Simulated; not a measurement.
This ZrTi2O6 structure is the end of a relaxation. The cell was found from a structure generator's guess, not taken from experiment.

Level of theory: DFT PBE, scalar-relativistic, plane waves, PAW. Cutoff 420 eV, Γ-centred mesh, Gaussian smearing, no spin polarisation.

```
Zr Ti O
1.0
     3.51990    0.00000    0.00000
    -1.75995    3.04832    0.00000
     0.00000    0.00000    8.39471
Zr Ti O
1 2 6
Cartesian
  0.0000 0.0000 0.0000
  1.7599 1.0161 2.8900
  0.0000 2.0322 5.5047
  0.0000 2.0322 3.5291
  0.0000 0.0000 6.1490
  1.7599 1.0161 0.7813
  1.7599 1.0161 4.8656
  0.0000 2.0322 7.6134
  0.0000 0.0000 2.2457
```

Energies over the elements count from the elements' standard structures at the same level (O₂ as a molecule), with no fitted energy shifts.

Question: What space group does it have?

Answer: P-3m1 (No. 164), with Zr and Ti ordered on fluorite sites. Conventional cell: a = 3.520 Å, c = 8.395 Å. Zr is surrounded by 8 O at 2.18–2.25 Å, 6 Zr at 3.52 Å and 6 Ti at 3.53 Å; Ti is surrounded by 1 O at 1.98 Å, 7 O at 2.11–2.13 Å, 3 Ti at 3.31 Å, 6 Ti at 3.52 Å and 3 Zr at 3.53 Å; O on its first site has 1 Ti at 1.98 Å, 3 Ti at 2.13 Å and 6 O at 2.40–2.43 Å; O on its second site has 3 Ti at 2.13 Å, 1 Zr at 2.25 Å and 6 O at 2.40–2.50 Å; 1 more site not described.

Question: What is its formation energy per atom?

Answer: −2.928 eV/atom. Whether it is stable depends on the other phases of the system, which aren't compared here.

Question: Is it a metal?

Answer: No, the gap on the 12×12×4 mesh is 1.57 eV.

The last run used a 12×12×4 mesh (in the run's order of axes) for its 9-atom cell and Gaussian smearing of 0.02 eV. Kohn–Sham gaps at this level usually fall short of measured ones. Symmetry constrained the relaxation, so the result can be a saddle point.

Wall-clock times with 9 atoms in the input, where recorded: PBE single point, 16 s; PBE cell relaxation (2 runs), 66 to 83 s each. They ran on one thread of Arm Neoverse V1. Launch command: `dft run input.yaml --threads 1 --pin off --max-ram 2560MiB --backend cpu --events-out ev --progress --plain --runs-dir out`. Each time covers all that its run computed. The hosts were shared, so the times are rough. The program was a development build.
